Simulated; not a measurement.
Single point with PBE0, no spin polarisation. Cutoff 420 eV, PAW datasets, 3×3×3 Γ-centred k mesh, gaussian filling (width 0.2294 eV).

Computed maps in the lattice plane spanned by a (left to right, 4.88 Å, 15 points from zero) and b (bottom to top, 6.53 Å, 20 points from zero), 68° apart, at height 0.750 along c. The fields are smooth PAW ones with compensation charges, not the true ones near nuclei.

Valence density. Digits on a logarithmic scale: 0 up to 0.03 e/Å³, each further digit a factor of 1.6, 9 from 1.3 e/Å³ up:
```
998754333334679
999865433334679
999976433234579
999986433233468
899976433223456
677765433223345
456655433222334
344444333222233
334444333222223
344555433222223
346777653322222
357899875322222
357998997432222
347987798632222
246897789743222
235799899753222
333578998643333
444456776544444
655444444444556
776544333344567
```

ELF. Ten even steps from '0' (0.00) to '9' (0.85):
```
235686322246764
001567533346763
000257632235763
200256632223665
532456632222466
655556643222356
666666543333345
444444444455444
321111234555554
222222123455554
225787632234443
138999983123332
138952797211221
028920079510111
015970059710111
102898589820111
111279999621111
432124675311344
666421121113666
566753111135766
```

The cell is ThTe. Which atoms lie within 0.2 Å of this plane, and where (fractions of a and b)?

Te at (0.07, 0.85), Th at (0.36, 0.28). The whole cell:
```
Te Th
1.0
     4.88487    0.00000    0.00000
     2.44243   -6.05859    0.00000
     0.00000    0.00000   -4.43722
Te Th
2 2
Direct
  0.07450 0.85100 0.75000
  0.92550 0.14900 0.25000
  0.35900 0.28200 0.75000
  0.64100 0.71800 0.25000
```

Origin: a known structure type with other elements, at an estimated volume, so it need not be a known compound. Caveats: hybrid functional on a coarse k mesh; atoms or cell far from equilibrium; wide smearing.

The run behind this (4 atoms in its input) took 79 s (wall time) on 2 threads (processor not recorded). The program was a development build.
